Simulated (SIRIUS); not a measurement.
Write the native input for SIRIUS 7.12.0 that does the following.

| Item | Value |
| --- | --- |
| Task | single point |
| Functional | PBE |
| Potentials or basis | all-electron FP-LAPW |
| Cutoff | 273 eV |
| Basis | apw+lo standard |
| k mesh | 10 × 10 × 7 |
| Occupations | fermi-dirac, width 0.05 eV |
| Spin | no spin polarisation |
| Muffin tin radii | B 1.45, Zr 2.12 bohr |
| Basis cutoff (gk_cutoff) | 4.48 1/bohr |
| Cutoff of density and potential (pw_cutoff) | 23 1/bohr |
| lmax of the basis | 11 |
| lmax of density and potential | 8 |
| Valence relativity | iora |
| Core states | B none, Zr 1s2s2p3s3p |
| Local orbitals (radial functions) | B 11, Zr 14 |
| Reference energy of the basis | 0.33 Ha |
| Smallest sphere radius times basis cutoff | 6.5 |
| Start of the SCF | LDA density |

ZrB:

```
Zr B
1.0
     1.96143   -1.98572    0.00000
     1.96143    1.98572    0.00000
     0.00000    0.00000    4.01395
Zr B
1 1
Direct
  0.00000 0.00000 0.50000
  0.50000 0.50000 0.50000
```

The cell was built by a generator and needn't be a form met in nature.

The input as run:

sirius.json

```json
{
  "control": {
    "processing_unit": "cpu",
    "std_evp_solver_name": "lapack",
    "gen_evp_solver_name": "lapack",
    "verbosity": 2,
    "print_forces": true,
    "ortho_rf": true,
    "use_second_variation": true,
    "rmt_max": 3.0,
    "num_bands_to_print": 23,
    "save_wf": true
  },
  "parameters": {
    "electronic_structure_method": "full_potential_lapwlo",
    "xc_functionals": ["XC_GGA_X_PBE", "XC_GGA_C_PBE"],
    "core_relativity": "dirac",
    "valence_relativity": "iora",
    "num_fv_states": 23,
    "smearing": "fermi_dirac",
    "smearing_width": 0.0018374661,
    "pw_cutoff": 23,
    "gk_cutoff": 4.48,
    "lmax_apw": 11,
    "lmax_rho": 8,
    "lmax_pot": 8,
    "num_mag_dims": 0,
    "auto_rmt": 0,
    "ngridk": [10, 10, 7],
    "shiftk": [0, 0, 0],
    "num_dft_iter": 80,
    "energy_tol": 1e-07,
    "density_tol": 1e-05,
    "use_symmetry": true
  },
  "settings": {"tol_ne": 1e-10},
  "iterative_solver": {"type": "exact"},
  "mixer": {"type": "anderson", "beta": 0.5, "max_history": 8},
  "unit_cell": {
    "lattice_vectors": [[3.7065720511, -3.7524599115, 0.0], [3.7065720511, 3.7524599115, 0.0], [0.0, 0.0, 7.5852579198]],
    "atom_types": ["B", "Zr"],
    "atom_files": {"B": "B.json", "Zr": "Zr.json"},
    "atoms": {"B": [[0.5, 0.5, 0.5]], "Zr": [[0.0, 0.0, 0.5]]}
  }
}
```

B.json

```json
{
  "name": "boron",
  "symbol": "B",
  "number": 5,
  "mass": 10.811,
  "rmin": 1e-06,
  "rmt": 1.45,
  "nrmt": 800,
  "rinf": 17.81,
  "core": "",
  "valence": [
    {"basis": [{"enu": 0.13, "dme": 0, "n": 0, "auto": 0}, {"enu": 0.13, "dme": 1, "n": 0, "auto": 0}]},
    {"l": 0, "n": 1, "basis": [{"enu": 0.1759, "dme": 0, "n": 0, "auto": 0}]},
    {"l": 1, "n": 2, "basis": [{"enu": 0.23, "dme": 0, "n": 0, "auto": 0}]},
    {"l": 2, "n": 3, "basis": [{"enu": 0.23, "dme": 0, "n": 0, "auto": 0}]},
    {"l": 3, "n": 4, "basis": [{"enu": 0.23, "dme": 0, "n": 0, "auto": 0}]}
  ],
  "lo": [
    {
      "l": 0,
      "basis": [{"enu": 0.1759, "dme": 0, "n": 0, "auto": 0}, {"enu": 0.1759, "dme": 1, "n": 0, "auto": 0}]
    },
    {
      "l": 0,
      "basis": [{"enu": 0.1759, "dme": 1, "n": 0, "auto": 0}, {"enu": 0.1759, "dme": 2, "n": 0, "auto": 0}]
    },
    {
      "l": 0,
      "basis": [{"enu": -6.1964, "dme": 0, "n": 1, "auto": 1}, {"enu": -6.1964, "dme": 1, "n": 1, "auto": 1}]
    },
    {
      "l": 0,
      "basis": [{"enu": 0.1759, "dme": 0, "n": 0, "auto": 0}, {"enu": 5.8834, "dme": 0, "n": 0, "auto": 0}]
    },
    {"l": 1, "basis": [{"enu": 0.23, "dme": 0, "n": 0, "auto": 0}, {"enu": 0.23, "dme": 1, "n": 0, "auto": 0}]},
    {"l": 1, "basis": [{"enu": 0.23, "dme": 1, "n": 0, "auto": 0}, {"enu": 0.23, "dme": 2, "n": 0, "auto": 0}]},
    {"l": 1, "basis": [{"enu": 0.23, "dme": 0, "n": 0, "auto": 0}, {"enu": 6.7936, "dme": 0, "n": 0, "auto": 0}]},
    {"l": 2, "basis": [{"enu": 0.23, "dme": 0, "n": 0, "auto": 0}, {"enu": 0.23, "dme": 1, "n": 0, "auto": 0}]},
    {"l": 2, "basis": [{"enu": 0.23, "dme": 1, "n": 0, "auto": 0}, {"enu": 0.23, "dme": 2, "n": 0, "auto": 0}]},
    {"l": 2, "basis": [{"enu": 0.23, "dme": 0, "n": 0, "auto": 0}, {"enu": 7.6497, "dme": 0, "n": 0, "auto": 0}]},
    {"l": 3, "basis": [{"enu": 0.23, "dme": 0, "n": 0, "auto": 0}, {"enu": 0.23, "dme": 1, "n": 0, "auto": 0}]}
  ],
  "free_atom": [... radial grid and density of the free atom, the start of the SCF ...]
}
```

Zr.json

```json
{
  "name": "zirconium",
  "symbol": "Zr",
  "number": 40,
  "mass": 91.224,
  "rmin": 1e-06,
  "rmt": 2.12,
  "nrmt": 800,
  "rinf": 17.42,
  "core": "1s2s2p3s3p",
  "valence": [
    {"basis": [{"enu": 0.13, "dme": 0, "n": 0, "auto": 0}, {"enu": 0.13, "dme": 1, "n": 0, "auto": 0}]},
    {"l": 0, "n": 1, "basis": [{"enu": 0.23, "dme": 0, "n": 0, "auto": 0}]},
    {"l": 1, "n": 2, "basis": [{"enu": 0.23, "dme": 0, "n": 0, "auto": 0}]},
    {"l": 2, "n": 3, "basis": [{"enu": 0.23, "dme": 0, "n": 0, "auto": 0}]},
    {"l": 3, "n": 4, "basis": [{"enu": 0.23, "dme": 0, "n": 0, "auto": 0}]}
  ],
  "lo": [
    {"l": 0, "basis": [{"enu": 0.23, "dme": 0, "n": 0, "auto": 0}, {"enu": 0.23, "dme": 1, "n": 0, "auto": 0}]},
    {
      "l": 0,
      "basis": [{"enu": -1.6312, "dme": 0, "n": 4, "auto": 1}, {"enu": -1.6312, "dme": 1, "n": 4, "auto": 1}]
    },
    {
      "l": 0,
      "basis": [{"enu": -1.6312, "dme": 1, "n": 4, "auto": 1}, {"enu": 0.23, "dme": 0, "n": 0, "auto": 0}]
    },
    {"l": 0, "basis": [{"enu": 0.23, "dme": 0, "n": 0, "auto": 0}, {"enu": 3.79, "dme": 0, "n": 0, "auto": 0}]},
    {"l": 1, "basis": [{"enu": 0.23, "dme": 0, "n": 0, "auto": 0}, {"enu": 0.23, "dme": 1, "n": 0, "auto": 0}]},
    {
      "l": 1,
      "basis": [{"enu": -0.8259, "dme": 0, "n": 4, "auto": 1}, {"enu": -0.8259, "dme": 1, "n": 4, "auto": 1}]
    },
    {
      "l": 1,
      "basis": [{"enu": -0.8259, "dme": 1, "n": 4, "auto": 1}, {"enu": 0.23, "dme": 0, "n": 0, "auto": 0}]
    },
    {"l": 1, "basis": [{"enu": 0.23, "dme": 0, "n": 0, "auto": 0}, {"enu": 4.324, "dme": 0, "n": 0, "auto": 0}]},
    {"l": 2, "basis": [{"enu": 0.23, "dme": 0, "n": 0, "auto": 0}, {"enu": 0.23, "dme": 1, "n": 0, "auto": 0}]},
    {"l": 2, "basis": [{"enu": 0.23, "dme": 1, "n": 0, "auto": 0}, {"enu": 0.23, "dme": 2, "n": 0, "auto": 0}]},
    {
      "l": 2,
      "basis": [{"enu": -6.0626, "dme": 0, "n": 3, "auto": 1}, {"enu": -6.0626, "dme": 1, "n": 3, "auto": 1}]
    },
    {"l": 2, "basis": [{"enu": 0.23, "dme": 0, "n": 0, "auto": 0}, {"enu": 3.701, "dme": 0, "n": 0, "auto": 0}]},
    {"l": 3, "basis": [{"enu": 0.23, "dme": 0, "n": 0, "auto": 0}, {"enu": 0.23, "dme": 1, "n": 0, "auto": 0}]},
    {"l": 3, "basis": [{"enu": 0.23, "dme": 0, "n": 0, "auto": 0}, {"enu": 4.1015, "dme": 0, "n": 0, "auto": 0}]}
  ],
  "free_atom": [... radial grid and density of the free atom, the start of the SCF ...]
}
```

sirius_start.json

```json
{
  "control": {
    "processing_unit": "cpu",
    "std_evp_solver_name": "lapack",
    "gen_evp_solver_name": "lapack",
    "verbosity": 1,
    "print_forces": false,
    "ortho_rf": true,
    "use_second_variation": true,
    "rmt_max": 3.0,
    "num_bands_to_print": 23,
    "save_wf": false
  },
  "parameters": {
    "electronic_structure_method": "full_potential_lapwlo",
    "xc_functionals": ["XC_LDA_X", "XC_LDA_C_PW"],
    "core_relativity": "dirac",
    "valence_relativity": "iora",
    "num_fv_states": 23,
    "smearing": "fermi_dirac",
    "smearing_width": 0.0055123983,
    "pw_cutoff": 23,
    "gk_cutoff": 3.59,
    "lmax_apw": 11,
    "lmax_rho": 8,
    "lmax_pot": 8,
    "num_mag_dims": 0,
    "auto_rmt": 0,
    "ngridk": [4, 4, 3],
    "shiftk": [0, 0, 0],
    "num_dft_iter": 30,
    "energy_tol": 0.01,
    "density_tol": 0.05,
    "use_symmetry": true
  },
  "settings": {"tol_ne": 1e-10},
  "iterative_solver": {"type": "exact"},
  "mixer": {"type": "anderson", "beta": 0.5, "max_history": 8},
  "unit_cell": {
    "lattice_vectors": [[3.7065720511, -3.7524599115, 0.0], [3.7065720511, 3.7524599115, 0.0], [0.0, 0.0, 7.5852579198]],
    "atom_types": ["B", "Zr"],
    "atom_files": {"B": "B.json", "Zr": "Zr.json"},
    "atoms": {"B": [[0.5, 0.5, 0.5]], "Zr": [[0.0, 0.0, 0.5]]}
  }
}
```

Potentials or basis: all-electron FP-LAPW, apw+lo standard.

Command:

```console
$ OMP_NUM_THREADS=1 sirius.scf --input=sirius_start.json --output=start.json
$ OMP_NUM_THREADS=1 sirius.scf --input=sirius.json --output=output.json --task=1
```

Results of the run:

```
Band gap on the k mesh                            : none (metal or under the smearing width)
All electrons inside the program's atomic spheres : Zr 37.30; B 3.43 (radii B 1.45, Zr 2.12 bohr)
```

Run time: 3.6 min on 1 thread of Arm Neoverse V1 (shared host), peak memory 0.91 GiB.
